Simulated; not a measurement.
The elements of this relaxed trial crystal are hidden behind letters.

```
lattice vectors (Å)
   0.0000    4.4562    4.4562
   4.4562    0.0000    4.4562
   4.4562    4.4562    0.0000
fractional positions
X 0.5000 0.5000 0.5000
X 0.7500 0.7500 0.7500
Z 0.1250 0.1250 0.6250
Z 0.1250 0.1250 0.1250
Z 0.6250 0.1250 0.1250
Z 0.1250 0.6250 0.1250
Q 0.3655 0.9034 0.3655
Q 0.9034 0.3655 0.3655
Q 0.3655 0.3655 0.9034
Q 0.3655 0.3655 0.3655
Q 0.3466 0.8845 0.8845
Q 0.8845 0.3466 0.8845
Q 0.8845 0.8845 0.3466
Q 0.8845 0.8845 0.8845
```

Level of theory: DFT PBE, scalar-relativistic, plane waves, PAW. Settings of the last relaxation (14-atom cell): 420 eV, 6×6×6 k points, Gaussian smearing of 0.10 eV, no spin polarisation.

```
Space group                               : Fd-3m (No. 227)
Conventional cell                         : a = 8.912 Å
Volume per atom                           : 12.64 Å³
Density                                   : 9.55 g/cm³
Energy over the elements                  : −1.11 eV/atom
Gap on the 6×6×6 mesh of the 14-atom cell : 0 eV (a metal)
```

Energies are uncorrected and count from the elements' standard states at the same level.

**Question.** X is a d-block element of period 5, Z is a d-block element of period 6 and Q is a p-block element of period 2. Which elements are they?

**Answer.** X = Zr, Z = Ta, Q = N, so the formula is ZrTa2N4, here in the spinel type. Density times volume gives a mean mass of 9.55 × 12.64/1.6605 = 72.7 u per atom, and this set has 72.7 u. Zr is surrounded by 4 N at 2.08 Å and 12 Ta at 3.69 Å; Ta has 6 N at 2.15 Å, 6 Ta at 3.15 Å, 6 Zr at 3.69 Å, 2 N at 3.71 Å and 6 N at 3.91 Å; N has 1 Zr at 2.08 Å and 3 Ta at 2.15 Å. Other sets within the hints have nearly the same mass, so mass alone doesn't settle it; this one was computed.

Spin–orbit coupling, which can matter for Ta, is left out. Symmetry constrained the relaxation, so the result can be a saddle point. Another cell of the same search, in P2/m, lies 69 meV/atom lower, so this cell isn't the stable form at this level.

Wall time of the runs, where recorded: PBE single point (2 runs, 14 atoms), 11 s each; PBE cell relaxation (3 runs, 7 to 14 atoms), 7.7 to 47 s each. They ran on one thread of AMD EPYC 9R45 (Zen 5). Launch command: `dft run input.yaml --threads 1 --pin off --max-ram 2560MiB --backend cpu --events-out ev --progress --plain --runs-dir out`. The times give a sense of scale, and aren't a controlled comparison. The hosts were shared, so the times are rough. The program was a development build.
